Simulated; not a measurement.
# Stack of 1T-IrSTe under 2H-MoTe2, upper layer turned by 180° in a perpendicular field, part 3 of 4

Wanted: the out-of-plane response of the stack of 1T-IrSTe under 2H-MoTe2, upper layer turned by 180°. A positive field points along +c.

Plane-wave DFT, PBEsol-D3(BJ), built-in PAW (the session's first sound run).

So far. Step 7 (Single point, field -0.2 V/Å): The dipole is -0.159 e·Å, -0.136 e·Å from its value without field. Step 8 (Atoms held, field 0.35 V/Å): The dipole is 0.216 e·Å, 0.239 e·Å from its value without field.

### 9. Response, atoms held

This step: plane-wave DFT, PBEsol-D3(BJ), built-in PAW; response to a field along the normal, atoms held.

The dipoles give the slope, and the difference of two potentials shows where the field is screened.

Numbers from this step:

```
equivalent conductor thickness p/(ε₀AE) : 12.00 Å
distance between the outer atoms        : 9.499 Å
```

Dipole of the cell against applied field:

| applied field (V/Å) | dipole of the cell (e·Å) |
| --- | --- |
| -0.200 | -0.159 |
| -0.100 | -0.0910 |
| 0.000 | -0.0231 |
| 0.100 | 0.0450 |
| 0.200 | 0.113 |
| 0.350 | 0.216 |

Local field over the applied field, running mean. From the potentials at -0.1 and 0.1 V/Å; running mean over 2.5 Å. Table of local field over applied field by z:

z (Å), local field over applied field and a bar:
```
      4.5      0.997 ##############################
      5.0      0.992 ##############################
      5.5      0.976 #############################
      6.0      0.938 ############################
      6.5      0.855 ##########################
      7.0      0.715 #####################
      7.5      0.543 ################
      8.0      0.364 ###########
      8.5      0.199 ######
      9.0      0.078 ##
      9.5      0.022 #
     10.0      0.004 
     10.5      0.003 
     11.0      0.012 
     11.5      0.030 #
     12.0      0.050 #
     12.5      0.067 ##
     13.0      0.076 ##
     13.5      0.078 ##
     14.0      0.068 ##
     14.5      0.048 #
     15.0      0.031 #
     15.5      0.021 #
     16.0      0.022 #
     16.5      0.023 #
     17.0      0.024 #
     17.5      0.031 #
     18.0      0.052 #
     18.5      0.100 ###
     19.0      0.211 ######
     19.5      0.368 ###########
     20.0      0.542 ################
     20.5      0.710 #####################
     21.0      0.850 ##########################
     21.5      0.935 ############################
     22.0      0.975 #############################
     22.5      0.991 ##############################
     23.0      0.997 ##############################
```

Electrons, planar mean, per unit field. Table of induced electron density by z:

```csv
z (Å),induced electron density (e/Å³ per V/Å)
4.5,1.3e-5
5.0,3.7e-5
5.5,1.1e-4
6.0,3.0e-4
6.5,7.9e-4
7.0,0.00183
7.5,0.00318
8.0,0.00305
8.5,0.00103
9.0,7.0e-4
9.5,4.4e-4
10.0,-3.8e-4
10.5,-1.9e-4
11.0,-2.0e-4
11.5,1.2e-4
12.0,-2.7e-4
12.5,-5.0e-4
13.0,-3.2e-4
13.5,3.0e-4
14.0,3.9e-4
14.5,3.3e-4
15.0,2.2e-4
15.5,-7.8e-5
16.0,-9.5e-6
16.5,-4.1e-4
17.0,1.3e-4
17.5,4.6e-4
18.0,-2.9e-4
18.5,-7.0e-4
19.0,-8.6e-4
19.5,-0.00288
20.0,-0.00317
20.5,-0.00186
21.0,-8.1e-4
21.5,-3.2e-4
22.0,-1.2e-4
22.5,-4.2e-5
23.0,-1.5e-5
```

By hand: between -0.1 and 0.1 V/Å the dipole changes by 0.1360 e·Å, a slope of 0.6800 e·Å²/V. A perfect conductor of thickness t has p = ε₀AEt, so t = 180.95 × 0.6800 / 10.252 = 12.00 Å (e/ε₀ = 180.95 V·Å, A in Å²).

The induced dipole is that of a conductor 12.00 Å thick.

### 10. With spin-orbit coupling, k-mesh 12×12×1

This step: plane-wave DFT, PBE, fully relativistic PAW with spin-orbit coupling.

Heavy atoms split their bands by spin-orbit coupling, so this run uses fully relativistic files and two-component states.

input.yaml reads:

```yaml
crystal:
  lattice:
    - [3.440702814, 0.0, 0.0]
    - [-1.720351407, 2.9797360438, 0.0]
    - [0.0, 0.0, 27.4993234154]
  atoms:
    - { symbol: Te, position: [0.6666666667, 0.3333333333, 0.3272807794] }
    - { symbol: Ir, position: [0.0, 0.0, 0.3958706345] }
    - { symbol: S, position: [0.3333333333, 0.6666666667, 0.4371328456] }
    - { symbol: Te, position: [0.0, 0.0, 0.5407352408] }
    - { symbol: Mo, position: [0.3333333333, 0.6666666667, 0.6067246321] }
    - { symbol: Te, position: [0.0, 0.0, 0.6727192206] }
kpoints:
  mp_grid: { grid: [12, 12, 1] }
  band_path: { path: [[0, 0, 0], [0.12, 0, 0]], npoints: 24 }
hamiltonian:
  xc: pbe
  pseudopotentials: { kind: paw_fr }
magnetization:
  noncollinear: true
  spin_orbit: true
scf:
  occupations: { method: fermi_dirac, width: 0.05 }
  convergence: { dr2_threshold: 1.0e-09 }
efield:
  axis: 3
  dipole_correction: true
  ramp_position: 0.97
  ramp_width: 0.06
  amplitude: 0
output:
  write_potential: true
  write_density: true
  volumetric_format: npy
```

Run with:

```bash
dft run input.yaml --threads 4 --pin off --max-ram 6144MiB --backend cpu --events-out ev --progress --plain --runs-dir out
```

Numbers of over 12 decimals in the logs are rounded to 6 here.

Output:

```text
[...]
non-collinear run that drives no moment, with spin-orbit: no starting moment large enough to seed its density (crystal.atoms[].spin), no starting occupations that ask for one, no magnetisation constraint and no magnetic field, so the semilocal B_xc is pinned to zero
Crystal: 6 atoms, lattice volume = 281.934 Å³
Basis set: ecut = 420 eV, 5479 PW (Γ)
Bands: 102, of which v1, the nominal top of the filled ones, is band 85 counted from 1 (84 counted from 0)
Symmetry: 6 space group operations + 6 with time reversal
[...]
k-points: 19 of 144 (time reversal used)
Projection manifold: j_resolved (fully-relativistic pseudo-atomic orbitals)
[...]
SCF iter   1: F=—  HF=-38776.483986 eV  |F-HF|=—  |Δ(HF+E_count)|=         —  Δρ=3.30e-2  dr2=6.46e0  dr2_m=0.00e0 (ungated)  ethr=3.10e-3  |M|=0.00e0 ∫|m|=0.00e0 μB  |m|>n=0.0e0 m-floor=0.0e0 τ_xc=0.0e0  β_m=1.00  p=-0.000 e·Å  D=-4.45e-7 V/Å  ΔV_dip=0.00 eV  dr2_dipole=3.10e-1  V_vac-E_F(+/−)=5.62/5.62 eV  ⟨swp⟩=7.4  Hψ=9325  notcnv=0  defer=97
[...]
spin=Noncollinear: LDOS preconditioning applied to the charge; magnetization (m_x, m_y, m_z) channels mix plain (no charge-response kernel on spin).
SCF iter   2: F=—  HF=-38777.227543 eV  |F-HF|=—  |Δ(HF+E_count)|=   7.44e-1  Δρ=4.24e-2  dr2=1.08e1  dr2_m=0.00e0 (ungated)  ethr=3.10e-3  |M|=0.00e0 ∫|m|=0.00e0 μB  |m|>n=0.0e0 m-floor=0.0e0 τ_xc=0.0e0  β_m=0.60  p=-0.072 e·Å  D=-4.61e-2 V/Å  ΔV_dip=1.27 eV  dr2_dipole=5.99e-1  V_vac-E_F(+/−)=3.94/2.68 eV  ⟨swp⟩=4.3  Hψ=4574  notcnv=0  defer=147
[...]
SCF iter  13: F=-38775.401323 eV  HF=-38775.401323 eV  |F-HF|=1.60e-10  |Δ(HF+E_count)|=  1.09e-10  Δρ=2.09e-7  dr2=1.04e-10  dr2_m=0.00e0 (ungated)  ethr=1.18e-12  |M|=0.00e0 ∫|m|=0.00e0 μB  |m|>n=0.0e0 m-floor=0.0e0 τ_xc=0.0e0  p=-0.023 e·Å  D=-1.47e-2 V/Å  ΔV_dip=0.40 eV  dr2_dipole=1.09e-12  V_vac-E_F(+/−)=4.64/4.23 eV  ⟨swp⟩=15.0  Hψ=9115  notcnv=0
SCF 1 converged in 13 iterations: F = -38775.401323 eV  dr2 = 1.04e-10
[...]
SCF converged after 13 iterations
Magnetization: |M| = 0.0000 μB,  M = (+0.0000, +0.0000, +0.0000) μB
Absolute magnetization: 0.0000 μB (∫|m|)
  site 0: m = (+0.0000, +0.0000, +0.0000) μB, |m| = 0.0000 μB  (R = 1.13 Å)
  site 1: m = (+0.0000, +0.0000, +0.0000) μB, |m| = 0.0000 μB  (R = 0.94 Å)
  site 2: m = (+0.0000, +0.0000, +0.0000) μB, |m| = 0.0000 μB  (R = 0.94 Å)
  site 3: m = (+0.0000, +0.0000, +0.0000) μB, |m| = 0.0000 μB  (R = 1.11 Å)
  site 4: m = (+0.0000, +0.0000, +0.0000) μB, |m| = 0.0000 μB  (R = 1.11 Å)
  site 5: m = (+0.0000, +0.0000, +0.0000) μB, |m| = 0.0000 μB  (R = 1.11 Å)
Free energy (F): -38775.401323 eV
[...]
Internal energy: -38775.390765 eV  (E = F + TS)
E sigma→0 (E₀):  -38775.396044 eV
Entropy (-TS):   -0.010558 eV (-1.760 meV/atom)
Fermi energy:    3.944127 eV
Dipole field:    D = -0.014726 V/Å  (p = -0.022943 e·Å, saw-weighted, corrected)
Work function:   Φ+ = 4.6398 eV   Φ− = 4.2348 eV
[...]
--- Band table (eV; the first three rows and the last of 19) ---
  k-point 0: bands = [... 81 lower, 4.1408, 4.3575, 4.3575, 4.7036, 4.7036, 6.8363, 6.8363, 7.0553, ... 13 higher]
  k-point 1: bands = [... 81 lower, 3.6152, 4.3660, 4.5233, 4.8442, 4.9301, 6.4516, 6.5705, 6.6586, ... 13 higher]
  k-point 2: bands = [... 81 lower, 3.1551, 4.0799, 4.3549, 4.5722, 4.7091, 5.6761, 5.8144, 5.9540, ... 13 higher]
  k-point 18: bands = [... 81 lower, 2.8963, 2.9878, 3.1459, 3.6770, 3.8877, 4.5524, 4.9575, 5.1502, ... 13 higher]
```

It took 4.4 min on 4 threads of Arm Neoverse N1, shared host; peak memory 2.8 GiB; 14 min of CPU time.

Numbers from this step:

```yaml
energy_at_zero_smearing: -38775.3960 eV
work_function_upper_face: 4.640 eV
work_function_lower_face: 4.235 eV
dipole_along_the_normal: -0.02294 e·Å
step_between_the_vacuum_levels: 0.4049 eV
```

Electronic bands along the path, in eV, zero at the Fermi level:

| point | band 79 | band 80 | band 81 | band 82 | band 83 | band 84 | band 85 | band 86 |
| --- | --- | --- | --- | --- | --- | --- | --- | --- |
| Γ | -0.80 | -0.80 | 0.20 | 0.20 | 0.41 | 0.41 | 0.76 | 0.76 |
| halfway | -0.83 | -0.78 | -0.25 | -0.12 | 0.42 | 0.57 | 0.87 | 0.92 |
| end | -0.90 | -0.78 | -0.66 | -0.61 | 0.37 | 0.56 | 0.85 | 1.00 |

The work function of the upper face is 4.64 eV.

### 11. Spin splitting near the zone centre, field 0

This step: plane-wave DFT, PBE, fully relativistic PAW with spin-orbit coupling; spin splitting near the zone centre.

Levels that meet at the zone centre are followed outwards; a split that grows in proportion to k gives the Rashba parameter as ΔE/2k.

Numbers from this step:

- largest split over 2k that stays linear in k: 0.3241 eV Å

Groups of levels that meet at the zone centre and whose split, tested at two k, grows in proportion to k or stays under 1 meV; groups that fail this test are left out. Spin splitting, by row:

```
level at the first point (eV from the Fermi level)  states  split at k = 0.032 1/A (eV)  split over 2k (eV Å)
                                            -2.199       2                       0.0071                0.1122
                                            -1.162       2                       0.0084                0.1328
                                           -0.8724       2                       0.0205                0.3241
```

### 12. With spin-orbit coupling, k-mesh 12×12×1, field 0.2 V/Å

This step: plane-wave DFT, PBE, fully relativistic PAW with spin-orbit coupling.

The same in a field along the normal.

input.yaml: that of step 10 with these lines changed.

```diff
@@ -29,3 +29,3 @@
   ramp_width: 0.06
-  amplitude: 0
+  amplitude: 0.2
 output:
```

Output:

```text
[...]
Crystal: 6 atoms, lattice volume = 281.934 Å³
Basis set: ecut = 420 eV, 5479 PW (Γ)
Bands: 102, of which v1, the nominal top of the filled ones, is band 85 counted from 1 (84 counted from 0)
Symmetry: 6 space group operations + 6 with time reversal
[...]
k-points: 19 of 144 (time reversal used)
[...]
k-point 0: bands = [... 81 lower, 4.1264, 4.3333, 4.3333, 4.6800, 4.6800, 6.8428, 6.8428, 6.9322, ... 13 higher]
  k-point 1: bands = [... 81 lower, 3.6009, 4.3422, 4.4994, 4.8226, 4.9095, 6.4335, 6.5473, 6.6732, ... 13 higher]
  k-point 2: bands = [... 81 lower, 3.1772, 4.0550, 4.3324, 4.5483, 4.6846, 5.6554, 5.8072, 5.9780, ... 13 higher]
  k-point 18: bands = [... 81 lower, 2.8682, 2.9619, 3.1178, 3.6909, 3.9017, 4.5264, 4.9384, 5.1583, ... 13 higher]
[key lines of the parts left out:]
SCF converged after 13 iterations
Magnetization: |M| = 0.0000 μB,  M = (+0.0000, +0.0000, +0.0000) μB
Free energy (F): -38775.410419 eV
Fermi energy:    3.925324 eV
Dipole field:    D = 0.073173 V/Å  (p = 0.114008 e·Å, saw-weighted, corrected)
```

Elapsed: 4 min, on 4 threads; peak memory 2.8 GiB; 14 min of CPU time.

This step gave:

```yaml
energy_at_zero_smearing: -38775.4047 eV
dipole_along_the_normal: 0.1140 e·Å
```

The dipole is 0.114 e·Å.

### 13. Spin splitting near the zone centre, field 0.2 V/Å

This step: plane-wave DFT, PBE, fully relativistic PAW with spin-orbit coupling; spin splitting near the zone centre.

This step gave:

* largest split over 2k that stays linear in k: 0.3699 eV Å

### 14. Varying the input: efield.amplitude = 0.05

This step: plane-wave DFT, PBEsol-D3(BJ), built-in PAW.

A run with a changed input: it repeats the earlier run at 0.1 V/Å with efield.amplitude from 0.1 to 0.05.

input.yaml, the sections that differ from step 12:

```yaml
kpoints:
  mp_grid: { grid: [18, 18, 1] }
  band_path:
    path: [[0, 0, 0], [0.5, 0, 0], [0.33333333, 0.33333333, 0], [0, 0, 0]]
    npoints: 16
hamiltonian:
  xc: pbesol
  dispersion: d3bj
scf:
  occupations: { method: fermi_dirac, width: 0.05 }
  convergence: { dr2_threshold: 1.0e-10 }
efield:
  axis: 3
  dipole_correction: true
  ramp_position: 0.97
  ramp_width: 0.06
  amplitude: 0.05
# crystal, output: as in step 12
# magnetization: removed
```

Output:

```text
[...]
Crystal: 6 atoms, lattice volume = 281.934 Å³
Basis set: ecut = 420 eV, 5479 PW (Γ)
Bands: 51, of which v1, the nominal top of the filled ones, is band 43 counted from 1 (42 counted from 0)
Symmetry: 6 space group operations
[...]
k-points: 37 of 324 (time reversal used)
[...]
SCF iter   1: F=—  HF=-38290.875819 eV  |F-HF|=—  |Δ(HF+E_count)|=         —  Δρ=3.38e-2  dr2=6.61e0  ethr=3.10e-3  p=0.035 e·Å  D=2.23e-2 V/Å  ΔV_dip=-0.61 eV  dr2_dipole=3.29e-1  V_vac-E_F(+/−)=6.03/5.38 eV  ⟨swp⟩=12.4  Hψ=9107  notcnv=0
[...]
SCF iter  15: F=-38289.645031 eV  HF=-38289.645031 eV  |F-HF|=2.91e-11  |Δ(HF+E_count)|=  2.91e-11  Δρ=3.41e-8  dr2=5.45e-12  ethr=1.00e-12  p=0.011 e·Å  D=7.01e-3 V/Å  ΔV_dip=-0.19 eV  dr2_dipole=7.65e-13  V_vac-E_F(+/−)=5.09/4.02 eV  ⟨swp⟩=13.2  Hψ=5119  notcnv=0
SCF 1 converged in 15 iterations: F = -38289.645031 eV  dr2 = 5.45e-12
[...]
SCF converged after 15 iterations
Free energy (F): -38289.645031 eV
[...]
Internal energy: -38289.632707 eV  (E = F + TS)
E sigma→0 (E₀):  -38289.638869 eV
Entropy (-TS):   -0.012324 eV (-2.054 meV/atom)
Fermi energy:    3.787483 eV
Dipole field:    D = 0.007011 V/Å  (p = 0.010923 e·Å, saw-weighted, corrected)
Work function:   not extracted (applied field tilts the vacuum); planar V_es + V_field profile in the machine report
[...]
--- Band table (eV; the first three rows and the last of 37) ---
  k-point 0: bands = [... 39 lower, 2.9217, 4.0761, 4.4108, 4.4108, 7.0443, 7.0443, 7.1619, 7.1619, ... 4 higher]
  k-point 1: bands = [... 39 lower, 2.9526, 3.7096, 4.4181, 4.6233, 6.7211, 6.9152, 6.9665, 7.1146, ... 4 higher]
  k-point 2: bands = [... 39 lower, 2.9691, 3.2311, 4.4165, 4.6716, 6.1021, 6.4310, 6.5383, 6.7339, ... 4 higher]
  k-point 36: bands = [... 39 lower, 2.2160, 2.5577, 2.8503, 3.6604, 4.6269, 5.0416, 5.2657, 6.3422, ... 4 higher]
```

Run time: 70 s. Hardware: 4 threads; peak memory 0.97 GiB.

This step gave:

* energy at zero smearing: -38289.6389 eV
* dipole along the normal: 0.01092 e·Å

The electronic bands at the labelled points (eV, zero at the Fermi level):

| point | band 40 | band 41 | band 42 | band 43 | band 44 | band 45 | band 46 | band 47 |
| --- | --- | --- | --- | --- | --- | --- | --- | --- |
| Γ | -0.87 | 0.29 | 0.62 | 0.62 | 3.26 | 3.26 | 3.37 | 3.37 |
| halfway | -1.00 | -0.98 | -0.41 | 0.25 | 1.36 | 1.82 | 2.22 | 2.55 |
| M | -1.27 | -1.23 | -0.91 | -0.19 | 1.55 | 1.63 | 1.88 | 2.44 |
| halfway | -1.63 | -1.46 | -0.64 | -0.27 | 1.05 | 1.53 | 1.89 | 2.19 |
| K | -1.57 | -1.23 | -0.94 | -0.13 | 0.84 | 1.25 | 1.48 | 2.55 |
| halfway | -1.03 | -0.85 | -0.63 | 0.28 | 1.04 | 1.52 | 1.87 | 1.99 |
| Γ | -0.87 | 0.29 | 0.62 | 0.62 | 3.26 | 3.26 | 3.37 | 3.37 |

```csv
quantity,this run,earlier run,difference
dipole along the normal (e·Å),0.01092,0.04501,-0.034
```

The applied field differs, and the slope found earlier predicts a dipole of 0.0109 e·Å; this run gives 0.0109 e·Å, in line with it.

[end of part 3 of 4]

[Logs are printed without paths, hosts, clocks, repeated set-up lines and the standing remarks that a program may print on its own settings, such as how far it seeks lower states.]

[Hosts, paths, dates, database ids (printed as entryN), source tags and the programs' standing remarks are cut or masked in the printed files.]

[Maps of the electrostatic potential energy from the program leave out the sawtooth potential of an applied field or a dipole correction, so their vacuum need not be flat; planar profiles and work functions include it.]
